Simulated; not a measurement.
## (110) slab of zincblende InP, 14.5 Å thick as cut, bare faces

PAW, plane waves, no spin–orbit coupling unless named; atoms relaxed with PBEsol, the curve by HSE06. The curve holds the local part of the PAW potentials, so its shape inside matter depends on the files.

```
In P
1.0
     2.93900   -2.93900    0.00000
     0.00000    0.00000    5.87801
   -19.47891  -19.47891    0.00000
In P
8 8
Cartesian
  -10.4887 -10.4909 0.0694
  -1.9767 -7.8541 5.5302
  -13.4750 -13.4768 0.0880
  -7.5549 -7.5549 0.0673
  -13.0923 -16.0308 2.5914
  -7.5171 -10.4584 3.0086
  -10.4523 -13.3918 3.0059
  -4.5310 -7.4726 3.0275
  -12.1088 -17.9866 1.3624
  -9.0154 -9.0180 1.5375
  -11.9648 -11.9657 1.5215
  -6.0796 -6.0811 1.5556
  -11.9266 -14.8667 4.4943
  -6.0436 -8.9829 4.4608
  -8.9904 -11.9314 4.4766
  -2.9610 -5.8997 4.3016
```

Planar mean of the electrostatic potential energy along the normal, from the vacuum level:

z (Å), v (eV) and a bar:
```
     0.00       0.00 ##############################
     0.29       0.00 ##############################
     0.72       0.00 ##############################
     1.00       0.00 ##############################
     1.29       0.00 ##############################
     1.72       0.00 ##############################
     2.01       0.00 ##############################
     2.44       0.00 ##############################
     2.73       0.00 ##############################
     3.01       0.00 ##############################
     3.44      -0.01 ##############################
     3.73      -0.02 ##############################
     4.02      -0.04 ##############################
     4.45      -0.13 ##############################
     4.73      -0.29 #############################
     5.02      -0.65 ############################
     5.45      -2.14 #########################
     5.74      -4.58 ###################
     6.03      -7.55 ############
     6.46     -10.59 #####
     6.74     -10.19 ######
     7.17      -8.13 ###########
     7.46      -7.35 #############
     7.75      -7.67 ############
     8.18     -11.24 ####
     8.47     -12.90 
     8.75     -12.28 #
     9.18      -7.42 #############
     9.47      -4.66 ###################
     9.76      -4.77 ###################
    10.19      -9.48 ########
    10.47     -12.16 ##
    10.76     -12.44 #
    11.19      -8.62 ##########
    11.48      -5.58 #################
    11.91      -5.58 #################
    12.20      -8.67 ##########
    12.48     -11.71 ###
    12.91     -12.20 ##
    13.20      -9.53 ########
    13.49      -6.02 ################
    13.92      -4.92 ###################
    14.20      -7.72 ############
    14.49     -11.14 ####
    14.92     -12.49 #
    15.21     -10.35 ######
    15.50      -6.92 ##############
    15.93      -4.84 ###################
    16.21      -6.94 ##############
    16.64     -11.66 ###
    16.93     -12.61 #
    17.22     -11.06 ####
    17.65      -5.89 ################
    17.93      -4.36 ####################
    18.22      -5.74 #################
    18.65     -11.08 ####
    18.94     -12.90 
    19.23     -12.31 #
    19.66      -8.51 ##########
    19.94      -7.30 #############
    20.23      -7.69 ############
    20.66      -9.45 ########
    20.95     -10.63 #####
    21.38      -8.89 #########
    21.66      -6.05 ################
    21.95      -3.18 #######################
    22.38      -0.97 ############################
    22.67      -0.43 #############################
    22.96      -0.19 ##############################
    23.39      -0.05 ##############################
    23.67      -0.02 ##############################
    23.96      -0.01 ##############################
    24.39       0.00 ##############################
    24.68       0.00 ##############################
    24.96       0.00 ##############################
    25.40       0.00 ##############################
    25.68       0.00 ##############################
    26.11       0.00 ##############################
    26.40       0.00 ##############################
    26.69       0.00 ##############################
    27.12       0.00 ##############################
    27.40       0.00 ##############################
```

Problem. How far below the vacuum level do the top filled and the lowest empty level lie, by each functional?

Solution. PBEsol: 5.18 and 4.22 eV (gap 0.96 eV, a 6×4×1 mesh); HSE06: 5.61 and 3.85 eV (gap 1.76 eV, a 4×3×1 mesh). Either level can be a surface state and not a band edge of the crystal.

At both faces the relaxed coordinates show P displaced outward and In inward, the familiar buckling of III-V (110) surfaces. Charge passes from the In dangling bond to the more electronegative P, leaving P pyramidal with a filled lone pair and In nearly planar with an empty orbital. This rehybridisation lowers the filled surface state and raises the empty one, which helps keep the gap open without passivation. The vacuum potential is level on both sides, as expected for a nonpolar slab with equivalent faces.

HSE06 moves the filled level down from 5.18 to 5.61 eV below vacuum and the empty level up from 4.22 to 3.85 eV, so the wider gap comes from both edges, as is usual when part of the exchange is nonlocal. The HSE06 gap of 1.76 eV is larger than that known for bulk InP. Confinement of the light conduction electrons in so thin a slab is one possible cause, the coarse k-point sampling another. The ionisation energy is therefore probably more transferable to a thick crystal than the electron affinity.

Wall-clock times: PBEsol single point (2 atoms), 0.8 s on 7 threads; PBEsol relaxation (16 atoms), 8.2 s on one NVIDIA GB300 GPU, with 8 threads; HSE06 single point (2 runs, 2 to 16 atoms), 20 s to 3.7 min each on 7 to 8 threads, plus one NVIDIA GB300 GPU for one of the runs. They ran on 7 to 8 threads of Arm Neoverse V2, plus one NVIDIA GB300 GPU for 2 of the runs. Each time covers all that its run computed. The hosts were shared, so the times are rough. The program was a development build.
